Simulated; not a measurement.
A generator proposed this cell of ScSi6P8.

```cif
data_structure
_symmetry_space_group_name_H-M 'Fm-3m'
_symmetry_Int_Tables_number 225
_cell_length_a 10.3635
_cell_length_b 10.3635
_cell_length_c 10.3635
_cell_angle_alpha 90.000
_cell_angle_beta 90.000
_cell_angle_gamma 90.000
_cell_volume 1113.05
loop_
_atom_site_label
_atom_site_type_symbol
_atom_site_symmetry_multiplicity
_atom_site_Wyckoff_symbol
_atom_site_fract_x
_atom_site_fract_y
_atom_site_fract_z
_atom_site_occupancy
Sc1 Sc 4 b 0.50000 0.00000 0.00000 1
Si1 Si 24 d 0.25000 0.00000 0.75000 1
P1 P 32 f 0.14243 0.35757 0.64243 1
```

All numbers below come from DFT PBE, scalar-relativistic, plane waves, PAW. Cutoff 420 eV; k points 4×4×4 on the computed 15-atom cell (Γ-centred); Gaussian smearing, width 0.10 eV; no spin polarisation.

Energies over the elements count from the elements' standard structures at the same level, with no fitted energy shifts. The references include black phosphorus.

Question: What does a single point on this coarse mesh give?

Answer: The pressure is 14.8 GPa (it wants to expand), the largest force is 1.21 eV/Å, and the energy is +0.74 eV/atom against the elements. The shortest distance is 2.16 Å.

Question: Is it a good guess?

Answer: A fair one: relaxing gains about 0.16 eV/atom (the start's value is from the coarse mesh, so the gain is rough) in 9 ionic steps and ends at +0.58 eV/atom on the finer mesh. The symmetry stays Fm-3m (No. 225). The volume per atom grows by 13.2 %, from 18.6 to 21.0 Å³. The shortest distance goes from 2.16 Å (Si–P) to 2.29 Å (Si–P). Conventional cell: a = 10.800 Å. Sc is surrounded by 12 Si at 3.82 Å; around Si lie 4 P at 2.29 Å, 2 Sc at 3.82 Å and 8 Si at 3.82 Å; P is surrounded by 3 Si at 2.29 Å.

The last run used collinear spin, a 6×6×6 mesh for its 15-atom cell and Gaussian smearing of 0.10 eV. The reference form of P is held partly by dispersion forces, which this level lacks. The relaxation can't lower the symmetry of the start, and the grade says only how near the guess is to its own end. A structure relaxed within its symmetry needn't be a true minimum.

Wall-clock times with 15 atoms in the input, where recorded: PBE single point (2 runs), 8.2 to 30 s each; PBE cell relaxation (2 runs), 41 s to 3.7 min each. They ran on one thread of AMD EPYC 7R43 (Zen 3). Launch command: `dft run input.yaml --threads 1 --pin off --max-ram 2560MiB --backend cpu --events-out ev --progress --plain --runs-dir out`. The times give a sense of scale, and aren't a controlled comparison. The hosts were shared with other jobs. The program was a development build.
